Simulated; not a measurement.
**Th3N4 (R-3m): other levels of theory at one geometry**

Task: rerun one cell of Th3N4 (R-3m) with changes to the functional and spin–orbit coupling, and weigh what each level gives against its time.

Program: an electronic-structure code. Level of theory: DFT at several levels, plane waves, PAW. These are calculated values, not measurements.

1 further run of the same task is left out (it didn't finish).

**1. The structure to begin with**

It takes space group R-3m (No. 166, trigonal). Conventional cell: a = 3.879 Å, b = 3.879 Å, c = 27.481 Å, α = 90.00°, β = 90.00°, γ = 120.00°. Th (site symmetry -3m) has 6 N at 2.54 Å as nearest neighbours. Th (site symmetry 3m) has 7 N at 2.31 to 2.91 Å as nearest neighbours. N (site symmetry 3m) has 4 Th at 2.31 to 2.45 Å as nearest neighbours. Around N (site symmetry 3m) lie 6 Th at 2.54 to 2.91 Å.

Structure file:

```cif
data_structure
_symmetry_space_group_name_H-M 'P 1'
_symmetry_Int_Tables_number 1
_cell_length_a 9.4300
_cell_length_b 9.4300
_cell_length_c 9.4300
_cell_angle_alpha 23.736
_cell_angle_beta 23.736
_cell_angle_gamma 23.736
_cell_volume 119.35
loop_
_atom_site_label
_atom_site_type_symbol
_atom_site_fract_x
_atom_site_fract_y
_atom_site_fract_z
_atom_site_occupancy
Th1 Th 0.00000 0.00000 0.00000 1
Th2 Th 0.22186 0.22186 0.22186 1
Th3 Th 0.77814 0.77814 0.77814 1
N1 N 0.13259 0.13259 0.13259 1
N2 N 0.86741 0.86741 0.86741 1
N3 N 0.37694 0.37694 0.37694 1
N4 N 0.62306 0.62306 0.62306 1
```

This cell comes from an earlier session at PBE: 17.050 Å³/atom at -0.01 GPa, on a 8×8×8 mesh, mesh gap 1.50 eV.

Levels to run: PBE+SOC; r²SCAN; PBEsol; LDA. Hardware: 4 threads of Arm Neoverse V2, shared host.

**2. PBE+SOC**

File input.yaml:

```yaml
crystal:
  lattice:
    - [1.9393476918, 1.1196829119, 9.1602673281]
    - [-1.9393476918, 1.1196829119, 9.1602673281]
    - [0.0, -2.2393658238, 9.1602673281]
  atoms:
    - { symbol: Th, position: [0.0, 0.0, 0.0] }
    - { symbol: Th, position: [0.2218589691, 0.2218589691, 0.2218589691] }
    - { symbol: Th, position: [0.7781410309, 0.7781410309, 0.7781410309] }
    - { symbol: "N", position: [0.1325869385, 0.1325869385, 0.1325869385] }
    - { symbol: "N", position: [0.8674130615, 0.8674130615, 0.8674130615] }
    - { symbol: "N", position: [0.3769354801, 0.3769354801, 0.3769354801] }
    - { symbol: "N", position: [0.6230645199, 0.6230645199, 0.6230645199] }
basis:
  ecutwfc: 420
  ecutrho_ratio: 4
kpoints:
  mp_grid: { grid: [8, 8, 8] }
hamiltonian:
  xc: pbe
scf:
  occupations: { method: gaussian, width: 0.05 }
output:
  forces: true
  stress: true
  eigenvalues: true
  populations: true
  hubbard: { sites: [{ species: Th, l: f }] }
  dos: { projected: true, de: 0.02 }
  write_density: true
  write_potential: true
  elf: true
  volumetric_format: npy
magnetization:
  noncollinear: true
  spin_orbit: true
```

The run is started by

```sh
> dft run input.yaml --threads 4 --pin off --max-ram 6144MiB --backend cpu --events-out ev --progress --plain --runs-dir out
```

Output:

```text
Warning: RAYON_NUM_THREADS=4 ignored (pool sized by the plan → 4); use --threads N
basis.fft_grid_basis auto: the FFT boxes are laid along the combinations [[1, -1, 0], [0, 1, 0], [0, -1, 1]] of the cell's own vectors, 3.879, 9.430 and 3.879 Å long. The dense box has 27×64×27 points. Along the cell's own vectors, as sized, it would have 64×64×64, 5.62 times as many. Of the 12 symmetry operations that the crystal satisfies within crystal.symmetry.tolerance (time reversal apart; of a slab, those that keep its plane) the dense box along the cell's own vectors carries 12, and the one as laid loses 8 of those. basis.fft_grid_basis: typed keeps the cell's own vectors: state it where this run's energies or levels are differenced outside the engine with another run's, or held beside a run that keeps those vectors. Those combinations have planes normal to reciprocal vector 3, as the cell's own vectors have. Each planar average written beside output.write_density, output.write_potential has a row for each plane of the box: 27. The volumetric files lie along those combinations, not along the cell's own vectors: a cube or XSF file states them, and fields.json those of NumPy files.
Th: projections on atomic orbitals take those of the free atom [Xe 4f14 5d10] 5f0 6s2 6p6 6d2 7s2, of charge +0.00 (hamiltonian.pseudopotentials.projection_atoms); the dataset's partial waves leave at most 4.1e-5 of an orbital's norm unspanned inside its sphere
Engine: dft, aarch64-unknown-linux-gnu
Pseudopotentials: kind: paw_fr
Pseudopotential: Th, paw_fr, valence charge 12, recommended cutoff 420 eV (normal), Th.paw#standard-fr
Pseudopotential: N, paw_fr, valence charge 5, recommended cutoff 420 eV (normal), N.paw#standard-fr
Functional definition: PBE
  parameter kappa = 0.804
  parameter beta = 0.06672455060314922
  exchange = pbe_x(kappa = kappa, mu = beta*pi^2/3)
  correlation = pbe_c(beta = beta)
non-collinear run that drives no moment, with spin-orbit: no starting moment large enough to seed its density (crystal.atoms[].spin), no starting occupations that ask for one, no magnetisation constraint and no magnetic field, so the semilocal B_xc is pinned to zero
Crystal: 7 atoms, lattice volume = 119.347 Å³
Basis set: ecut = 420 eV, 2347 PW (Γ), FFT grids on a1−a2, a2, −a2+a3, exchange–correlation on 54×128×54 points (8 copies of the dense FFT grid, shifted against one another)
Bands: 70, of which v1, the nominal top of the filled ones, is band 56 counted from 1 (55 counted from 0)
Symmetry: 12 space group operations + 12 with time reversal
Magnetic group: BNS 166.98 (UNI 1328), of the structure as read, at distance tolerance 4.9e-5 Å
k-points: 65 of 512
Projection manifold: j_resolved (fully-relativistic pseudo-atomic orbitals)
Non-local potential: Th, projectors of the file, l = 0: 3, l = 1: 4, l = 2: 4, l = 3: 6
Non-local potential: N, projectors of the file, l = 0: 2, l = 1: 4, l = 2: 2
PAW form: soft (Blöchl's): semilocal exchange-correlation on the pseudo side does not see the compensation charge
PAW one-centre angular grid: Th, 590 points (default); XC on 64 Gauss nodes
PAW one-centre angular grid: N, 110 points (default); XC on 64 Gauss nodes
Initial density: superposition of atomic densities (chi_scale 0.1, normalization cell, long waves kept (reshape's long-wave potential 0.15 eV rms))
Initial wavefunctions: pseudopotential atomic-orbital guess
Functional: x = pbe(κ = 0.804, μ = 0.2195149727645171), c = pbe(β = 0.06672455060314922)
SCF iter   1: F=—  HF=-41469.475657 eV  |F-HF|=—  |Δ(HF+E_count)|=         —  Δρ=6.53e-2  dr2=7.57e0  dr2_m=0.00e0 (ungated)  ethr=3.10e-3  |M|=0.00e0 ∫|m|=0.00e0 μB  |m|>n=0.0e0 m-floor=0.0e0 τ_xc=0.0e0  β_m=0.30  ⟨swp⟩=4.7  Hψ=12922  notcnv=0  defer=2
preconditioner: auto → Resta (q_TF=auto, 2.405 Å⁻¹)  ε∞=4.9  [insulator: Δε(μ)=2.237 eV  Ē_g=12.228 eV  σ=0.050 eV  W_gap=1.00  n_scr=30 (ndim 8)  ℏωp=24.0 eV  f_vac=0.000  D(μ)=0.00/eV (n_scr^D=0)  ε∞_Penn≈4.9]
spin=Noncollinear: Resta preconditioning applied to the charge; magnetization (m_x, m_y, m_z) channels mix plain (no charge-response kernel on spin).
SCF iter   2: F=—  HF=-41468.207216 eV  |F-HF|=—  |Δ(HF+E_count)|=    1.27e0  Δρ=3.40e-2  dr2=1.67e0  dr2_m=0.00e0 (ungated)  ethr=3.10e-3  |M|=0.00e0 ∫|m|=0.00e0 μB  |m|>n=0.0e0 m-floor=0.0e0 τ_xc=0.0e0  β_m=0.40  ⟨swp⟩=2.6  Hψ=3903  notcnv=0  defer=552
SCF iter   3: F=—  HF=-41467.976563 eV  |F-HF|=—  |Δ(HF+E_count)|=   2.31e-1  Δρ=1.89e-2  dr2=3.85e-1  dr2_m=0.00e0 (ungated)  ethr=2.98e-3  |M|=0.00e0 ∫|m|=0.00e0 μB  |m|>n=0.0e0 m-floor=0.0e0 τ_xc=0.0e0  β_m=0.65  ⟨swp⟩=2.0  Hψ=2896  notcnv=0  defer=554
SCF iter   4: F=—  HF=-41467.957212 eV  |F-HF|=—  |Δ(HF+E_count)|=   1.94e-2  Δρ=6.24e-3  dr2=5.72e-2  dr2_m=0.00e0 (ungated)  ethr=6.87e-4  |M|=0.00e0 ∫|m|=0.00e0 μB  |m|>n=0.0e0 m-floor=0.0e0 τ_xc=0.0e0  β_m=0.56  ⟨swp⟩=2.8  Hψ=3085  notcnv=0  defer=554
SCF iter   5: F=—  HF=-41467.950616 eV  |F-HF|=—  |Δ(HF+E_count)|=   6.60e-3  Δρ=1.94e-3  dr2=4.55e-3  dr2_m=0.00e0 (ungated)  ethr=1.02e-4  |M|=0.00e0 ∫|m|=0.00e0 μB  |m|>n=0.0e0 m-floor=0.0e0 τ_xc=0.0e0  β_m=0.78  ⟨swp⟩=2.0  Hψ=3207  notcnv=0  defer=562
SCF iter   6: F=—  HF=-41467.953163 eV  |F-HF|=—  |Δ(HF+E_count)|=   2.55e-3  Δρ=5.29e-4  dr2=5.26e-4  dr2_m=0.00e0 (ungated)  ethr=8.13e-6  |M|=0.00e0 ∫|m|=0.00e0 μB  |m|>n=0.0e0 m-floor=0.0e0 τ_xc=0.0e0  β_m=0.89  ⟨swp⟩=2.3  Hψ=3545  notcnv=0  defer=562
SCF iter   7: F=—  HF=-41467.953324 eV  |F-HF|=—  |Δ(HF+E_count)|=   1.61e-4  Δρ=1.33e-4  dr2=2.61e-5  dr2_m=0.00e0 (ungated)  ethr=9.39e-7  |M|=0.00e0 ∫|m|=0.00e0 μB  |m|>n=0.0e0 m-floor=0.0e0 τ_xc=0.0e0  β_m=0.94  ⟨swp⟩=2.1  Hψ=3079  notcnv=0  defer=562
SCF iter   8: F=—  HF=-41467.953460 eV  |F-HF|=—  |Δ(HF+E_count)|=   1.37e-4  Δρ=3.46e-5  dr2=2.13e-6  dr2_m=0.00e0 (ungated)  ethr=4.67e-8  |M|=0.00e0 ∫|m|=0.00e0 μB  |m|>n=0.0e0 m-floor=0.0e0 τ_xc=0.0e0  β_m=0.97  ⟨swp⟩=2.0  Hψ=3466  notcnv=0  defer=562
SCF iter   9: F=—  HF=-41467.953462 eV  |F-HF|=—  |Δ(HF+E_count)|=   1.50e-6  Δρ=8.46e-6  dr2=1.50e-7  dr2_m=0.00e0 (ungated)  ethr=3.81e-9  |M|=0.00e0 ∫|m|=0.00e0 μB  |m|>n=0.0e0 m-floor=0.0e0 τ_xc=0.0e0  β_m=0.98  ⟨swp⟩=2.0  Hψ=3288  notcnv=0  defer=562
SCF iter  10: F=-41467.953462 eV  HF=-41467.953462 eV  |F-HF|=1.94e-9  |Δ(HF+E_count)|=   5.55e-8  Δρ=2.30e-6  dr2=7.39e-9  dr2_m=0.00e0 (ungated)  ethr=1.79e-10  |M|=0.00e0 ∫|m|=0.00e0 μB  |m|>n=0.0e0 m-floor=0.0e0 τ_xc=0.0e0  ⟨swp⟩=18.1  Hψ=17919  notcnv=0
SCF 1 converged in 10 iterations: F = -41467.953462 eV  dr2 = 7.39e-9
SCF converged after 10 iterations
Magnetization: |M| = 0.0000 μB,  M = (+0.0000, +0.0000, +0.0000) μB
Absolute magnetization: 0.0000 μB (∫|m|)
  site 0: m = (+0.0000, +0.0000, +0.0000) μB, |m| = 0.0000 μB  (R = 1.05 Å)
  site 1: m = (+0.0000, +0.0000, +0.0000) μB, |m| = 0.0000 μB  (R = 0.95 Å)
  site 2: m = (+0.0000, +0.0000, +0.0000) μB, |m| = 0.0000 μB  (R = 0.95 Å)
  site 3: m = (+0.0000, +0.0000, +0.0000) μB, |m| = 0.0000 μB  (R = 0.95 Å)
  site 4: m = (+0.0000, +0.0000, +0.0000) μB, |m| = 0.0000 μB  (R = 0.95 Å)
  site 5: m = (+0.0000, +0.0000, +0.0000) μB, |m| = 0.0000 μB  (R = 1.05 Å)
  site 6: m = (+0.0000, +0.0000, +0.0000) μB, |m| = 0.0000 μB  (R = 1.05 Å)
Free energy (F): -41467.953462 eV
Harris-Foulkes:  -41467.953462 eV  (|F-HF|=1.94e-9)
Internal energy: -41467.953462 eV  (E = F + TS)
E sigma→0 (E₀):  -41467.953462 eV
Fermi energy:    14.499911 eV
--- Per-component energies (eV) ---
  E_band       = 96.809644
  E_kinetic    = 1207.948799
  E_local      = -1640.035244  (includes V_loc(G=0)·N_el)
  E_nonlocal   = 650.818935
  E_hartree    = 468.107376
  E_xc         = -1414.566852
  E_vxc        = -843.669223  (∫ρ·V_xc dr)
  E_paw        = -36859.710784  (= ΣΔE_a)
  E_vpaw       = -214.469249  (= ΣTr[D̂ρ^β])
  E_aug_tail   = 0.000371  (compensation charges beyond the density's cutoff)
  E_ewald      = -3880.516063
  E_smearing   = -0.000000  (= −TS)
  E_closure    = 0.000000  (closes the sum)
  Σ components = -41467.953462   (vs F -41467.953462, Δ=0.00e0)
--- Forces (eV/Å), atoms counted from 1 ---
  atom   1  Th     0.00000000     0.00000000     0.00000000
  atom   2  Th     0.00000000    -0.00000000    -0.03742008
  atom   3  Th     0.00000000     0.00000000     0.03742008
  atom   4  N      0.00000000     0.00000000    -0.02186991
  atom   5  N      0.00000000    -0.00000000     0.02186991
  atom   6  N      0.00000000    -0.00000000    -0.02453977
  atom   7  N      0.00000000     0.00000000     0.02453977
  max |Σ_I F_I| component: 1.04e-17 eV/Å
--- Stress (GPa, compression-positive) ---
       -0.503722       0.000000       0.000000
        0.000000      -0.503722       0.000000
        0.000000       0.000000      -0.255521
  P = ⅓ Tr σ = -0.4210 GPa (-4.210 kbar)
--- Band table (eV; the first three rows and the last of 65) ---
  k-point 0: bands = ["-24.1483", "-24.1483", "-23.9179", "-23.9179", "-23.8422", "-23.8422", "-7.9240", "-7.9240", "-7.8327", "-7.8327", "-7.4826", "-7.4826", "-1.8962", "-1.8962", "-1.5298", "-1.5298", "-0.0918", "-0.0918", "0.0171", "0.0171", "0.2087", "0.2087", "0.3218", "0.3218", "0.8463", "0.8463", "0.8658", "0.8658", "2.6586", "2.6586", "3.1088", "3.1088", "10.1236", "10.1236", "10.2635", "10.2635", "10.5437", "10.5437", "10.6511", "10.6511", "10.7099", "10.7099", "11.1239", "11.1239", "11.3122", "11.3122", "11.4369", "11.4369", "11.4423", "11.4423", "12.5899", "12.5899", "12.7323", "12.7323", "13.1639", "13.1639", "15.5792", "15.5792", "15.9041", "15.9041", "16.1554", "16.1554", "16.1775", "16.1775", "16.6432", "16.6432", "16.8197", "16.8197", "16.8579", "16.8579"]
  k-point 1: bands = ["-24.1369", "-24.1369", "-23.9049", "-23.9049", "-23.8332", "-23.8332", "-7.9515", "-7.9515", "-7.8621", "-7.8621", "-7.5438", "-7.5438", "-2.0172", "-2.0172", "-1.5427", "-1.5427", "-0.6306", "-0.6306", "-0.4760", "-0.4760", "-0.1432", "-0.1432", "0.2484", "0.2484", "1.4629", "1.4629", "1.6752", "1.6752", "2.7538", "2.7538", "3.0130", "3.0130", "10.1377", "10.1377", "10.3609", "10.3609", "10.4501", "10.4501", "10.8127", "10.8127", "10.8964", "10.8964", "10.9689", "10.9689", "11.4335", "11.4335", "11.5014", "11.5014", "12.0750", "12.0750", "12.3000", "12.3000", "12.6836", "12.6836", "13.0366", "13.0366", "15.6104", "15.6104", "15.7527", "15.7527", "16.3407", "16.3407", "16.5462", "16.5462", "16.6725", "16.6725", "16.8489", "16.8489", "17.1566", "17.1566"]
  k-point 2: bands = ["-24.1096", "-24.1096", "-23.8719", "-23.8719", "-23.8127", "-23.8127", "-8.0166", "-8.0166", "-7.9364", "-7.9364", "-7.6989", "-7.6989", "-2.2783", "-2.2783", "-1.7133", "-1.7133", "-1.4049", "-1.4049", "-0.7830", "-0.7830", "-0.4386", "-0.4386", "0.1216", "0.1216", "1.9096", "1.9096", "2.4005", "2.4005", "2.8017", "2.8017", "3.2972", "3.2972", "10.0615", "10.0615", "10.3806", "10.3806", "10.7778", "10.7778", "11.0636", "11.0636", "11.1575", "11.1575", "11.3008", "11.3008", "11.4495", "11.4495", "11.8976", "11.8976", "12.2741", "12.2741", "12.4574", "12.4574", "12.7552", "12.7552", "12.9537", "12.9537", "15.3692", "15.3692", "16.0455", "16.0455", "16.5686", "16.5686", "16.7000", "16.7000", "16.9155", "16.9155", "17.0811", "17.0811", "17.3795", "17.3795"]
  k-point 64: bands = ["-24.1461", "-24.1461", "-23.9269", "-23.9269", "-23.8354", "-23.8354", "-7.9933", "-7.9933", "-7.7186", "-7.7186", "-7.5274", "-7.5274", "-2.0326", "-2.0326", "-1.1449", "-1.1449", "-0.3589", "-0.3589", "-0.1212", "-0.1212", "0.0829", "0.0829", "0.1722", "0.1722", "0.8325", "0.8325", "1.7019", "1.7019", "2.1250", "2.1250", "3.2670", "3.2670", "10.2981", "10.2981", "10.3141", "10.3141", "10.3771", "10.3771", "10.4765", "10.4765", "10.5467", "10.5467", "10.9117", "10.9117", "11.3483", "11.3483", "11.3677", "11.3677", "12.1524", "12.1524", "12.6209", "12.6209", "12.6695", "12.6695", "12.8459", "12.8459", "15.7410", "15.7410", "16.2301", "16.2301", "16.3253", "16.3253", "16.4610", "16.4610", "16.5497", "16.5497", "16.6791", "16.6791", "16.7067", "16.7067"]
--- Löwdin populations: 7 sites ---
  site symbol       q [e]
     0     Th     11.2053
     1     Th     11.1992
     2     Th     11.1992
     3      N      5.4811
     4      N      5.4811
     5      N      5.6473
     6      N      5.6473
  spilling = 0.002488 (of n_electrons = 56.000000)
--- Occupation matrices: 3 shells (Löwdin-built; ε = 2.00e-2, provisional) ---
  Th0 f_5F: site group D3d (-3m)
  Th0 f_5F spinor Tr n = 0.6863  λ = 0.011 0.011 0.032 0.032 0.033 0.033 0.040 0.040 0.060 0.060 0.065 0.065 0.102 0.102  [2× z3 0.59 E1/2u(1.00) | 6× x(x2-3y2) 0.33 E1/2u(0.67) | 4× z(x2-y2) 0.46 E1/2u(0.50) | 2× y(3x2-y2) 0.58 E1/2u(1.00)]
  Th1 f_5F: site group C3v (3m)
  Th1 f_5F spinor Tr n = 0.6895  λ = 0.036 0.036 0.038 0.038 0.040 0.040 0.050 0.050 0.051 0.051 0.055 0.055 0.074 0.074  [14× z3 0.14 E1/2(0.71)]
  Th2 f_5F: site group C3v (3m)
  Th2 f_5F spinor Tr n = 0.6895  λ = 0.036 0.036 0.038 0.038 0.040 0.040 0.050 0.050 0.051 0.051 0.055 0.055 0.074 0.074  [14× z3 0.14 E1/2(0.71)]
  Tr n, λ and their labels are of the run-group-symmetrised matrices; stabiliser: 24 of 24 elements of G0×{1,Θ} (closed), max defect 4.5e-16 at τ = 4.2e-3
```

It took 59 s on 4 threads of Arm Neoverse V2, shared host; peak memory 1.5 GiB.

This gives: volume 17.050 Å³/atom, pressure -0.42 GPa, gap on the mesh 1.40 eV.

Counts of states by energy window, in eV from the valence-band top:

```csv
from,to,total,N 2p,Th 6d,Th 5f
-7,-6,0.00,0.00,0.00,0.00
-6,-5,0.00,0.00,0.00,0.00
-5,-4,0.21,0.10,0.07,0.00
-4,-3,4.32,2.38,1.32,0.15
-3,-2,7.56,4.59,1.98,0.40
-2,-1,7.91,5.29,1.32,0.74
-1,0,3.95,2.81,0.30,0.53
0,1,0.06,0.04,0.00,0.01
1,2,1.83,0.22,0.87,0.64
```

The shells' filling, with natural orbitals sorted by occupation:

```csv
shell,channel,electrons,over 0.8,0.2 to 0.8,under 0.2
Th 5f (atom 1),both spins,0.69,0,0,14
Th 5f (atom 2),both spins,0.69,0,0,14
```

The maps below are laid out on this run's own conventional cell (a, b, c = 3.879, 3.879, 27.481 Å).

Density in a lattice plane of the grid's cell (edges 3.88 and 27.48 Å, at 0.000 of the third edge), which holds Th and N.

Ten even steps from '0' (0.03 e/Å³) to '9' (2.38 e/Å³):
```
000000
211111
930003
641114
530003
000100
410101
520002
001210
000000
001210
520002
410101
000100
530003
641114
930003
211111
000000
261016
```
Columns run along the first of these edges and rows up along the second, over one cell in 6 and 20 even steps from the bottom left corner. Atoms in the plane (fractional): Th at (0.00, 0.00), Th at (1.00, 0.22), Th at (1.00, 0.78), N at (1.00, 0.13), N at (1.00, 0.87), N at (1.00, 0.38), N at (0.00, 0.62).

ELF in the same plane.

Ten even steps from ' ' (0.04) to '@' (0.82):
```
::  ==##==  
@@++::**::++
%%@@..  ..@@
##@@::##::@@
@@@@......@@
    ::--::  
@@##..++..##
@@@@..  ..@@
    ::==::  
      ..    
    ::==::  
@@@@..  ..@@
@@##..++..##
    ::--::  
@@@@......@@
##@@::##::@@
%%@@..  ..@@
@@++::**::++
::  ==##==  
  %%::  ::%%
```
Columns run along the first of these edges and rows up along the second, over one cell in 6 and 20 even steps from the bottom left corner. Atoms in the plane (fractional): Th at (0.00, 0.00), Th at (1.00, 0.22), Th at (1.00, 0.78), N at (1.00, 0.13), N at (1.00, 0.87), N at (1.00, 0.38), N at (0.00, 0.62).

Both are smooth fields of the valence electrons: close to the nuclei they are not physical.

Maxima of ELF outside the ion cores: 0.84 in the shell around N, 0.7 Å from N; 0.84 beside N, off the lines to its neighbours, 0.7 Å from N.

(Continued in part 2 of 2.)
